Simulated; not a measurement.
A crystal relaxed with r2SCAN in a PAW code has space group P2 (No. 3) and a = 4.530 Å, b = 5.354 Å, c = 4.890 Å, β = 92.8°.

| atom | site | x | y | z |
| --- | --- | --- | --- | --- |
| Hf | 1b | 0.0000 | 0.3067 | 0.5000 |
| Xx | 1c | 0.5000 | 0.1584 | 0.0000 |
| Xx | 1a | 0.0000 | 0.6699 | 0.0000 |
| Xx | 1d | 0.5000 | 0.8323 | 0.5000 |
| O | 2e | 0.3025 | 0.1030 | 0.3120 |
| O | 2e | 0.7644 | 0.3969 | 0.1482 |
| O | 2e | 0.7476 | 0.8957 | 0.1823 |
| O | 2e | 0.2337 | 0.6207 | 0.3282 |

r2SCAN gives an indirect gap of 3.44 eV, from k = (0.083, 0.229, 0) to Γ; the least direct gap is 3.45 eV at Γ. Least and direct gap differ so little that the kind isn't settled. HSE06 gives an indirect gap of 4.589 eV, from k = (0.083, 0.229, 0) to Γ; the least direct gap is 4.591 eV at Γ. Least and direct gap differ so little that the kind isn't settled. Meshes: r2SCAN 6×6×6, HSE06 4×4×4. r2SCAN's ε∞ is 4.4, 4.2 and 4.2 along x, y and z.

Problem. Which element is Xx?
A. Ge
B. Si
C. C
D. Sn

Solution. A. Xx is Ge: a 12-atom cell of HfGe3O8 built on monoclinic HfO2 (relaxed group P2). Around Hf lie 6 O at 2.01–2.18 Å; around Ge lie 6 O at 1.83–1.98 Å; around Ge lie 6 O at 1.90–1.97 Å; around Ge lie 6 O at 1.83–1.99 Å; around O lie 2 Ge at 1.83–1.91 Å and 1 Hf at 2.01 Å; around O lie 2 Ge at 1.87–1.97 Å and 1 Hf at 2.04 Å; around O lie 3 Ge at 1.91–1.99 Å; around O lie 2 Ge at 1.83–1.90 Å and 1 Hf at 2.18 Å.

Values at 0 K without nuclear motion; spin polarisation is off, and the phase may be a hypothetical one.

Spin-orbit coupling is left out.

Where an edge lies off the special points, it is a point of the mesh or the k point where a search put PBE's edge or least direct gap, reused for the other functionals, whose own edges may lie a little apart.

Coordinates of k points refer to the reciprocal vectors of the primitive cell of the runs.

The meshes of the hybrids are coarse, so their gaps aren't converged to the digits shown.

For a response run the program warns that the ground state's bands aren't all converged, so ε∞ carries an extra error.

Cost: 7 timed runs behind this (inputs of 12 atoms) needed 13 s to 2.7 min of wall time each (median 1.8 min), on one NVIDIA H100 GPU, with 2 threads of AMD EPYC 7R13 (Zen 3). For example: r2SCAN single point, 13 s; PBE band structure, 19 s; r2SCAN relaxation, 28 s; HSE06 single point, 1.8 min; PBE relaxation, 2.4 min. This isn't a like-for-like benchmark. The hosts were shared, so the times are rough. The program was a development build.
